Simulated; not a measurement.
**Lattice vibrations of Mg₂ZnO₃ at Γ**

Computed with DFT PBE, scalar-relativistic, plane waves, PAW. Plane waves to 420 eV; Γ-centred k mesh 12×12×12; fixed occupations. No spin polarisation. Phonons by linear response, acoustic sum rule imposed.

The cell, relaxed at this level:
```xyz
6
Lattice="-1.6377 1.6377 6.8537 1.6377 -1.6377 6.8537 1.6377 1.6377 -6.8537" Properties=species:S:1:pos:R:3 pbc="T T T"
Mg    0.0000    0.0000    9.1331
Mg    0.0000    0.0000    4.5743
Zn    0.0000    0.0000    0.0000
O     0.0000    1.6377    1.1584
O     1.6377    0.0000    3.4269
O     0.0000    1.6377    5.6954
```

The cell was found from a structure generator's guess, not taken from experiment.

Optical modes at Γ (transverse, no macroscopic field):
```tsv
frequency (cm⁻¹)	degeneracy	IR intensity of the level ((D/Å)²/amu)
148	2	0.26
214	2	0.00
247	1	0.41
338	1	0.00
392	2	22.66
441	1	20.18
480	2	14.72
515	2	10.54
547	1	3.39
587	1	0.00
```

All 15 optical modes at Γ are real: no displacement of atoms at fixed cell lowers the energy to second order. Strains and modes at other wave vectors aren't tested by this run.

```json
{"Electronic dielectric constant ε∞ (principal values)": "3.46, 3.56, 3.56", "Static dielectric constant ε0 (principal values)": "7.0, 7.4, 7.4", "Refractive index √ε∞, mean": "1.88", "Kohn–Sham gap on the mesh": "2.25 eV", "Cost": "30 min on 4 threads of Intel(R) Xeon(R) Platinum 8488C (Sapphire Rapids) (shared host), peak memory 6.5 GiB"}
```

Born effective charges (e):
| atom | Z*xx | Z*yy | Z*zz | mean |
| --- | --- | --- | --- | --- |
| Mg (atom 1) | 1.84 | 1.82 | 1.98 | 1.88 |
| Zn (atom 3) | 2.10 | 2.10 | 1.71 | 1.97 |
| O (atom 4) | -1.67 | -2.24 | -1.84 | -1.92 |
| O (atom 5) | -1.85 | -1.85 | -1.99 | -1.90 |

The modes are given without the long-range field that lifts LO modes in polar crystals.
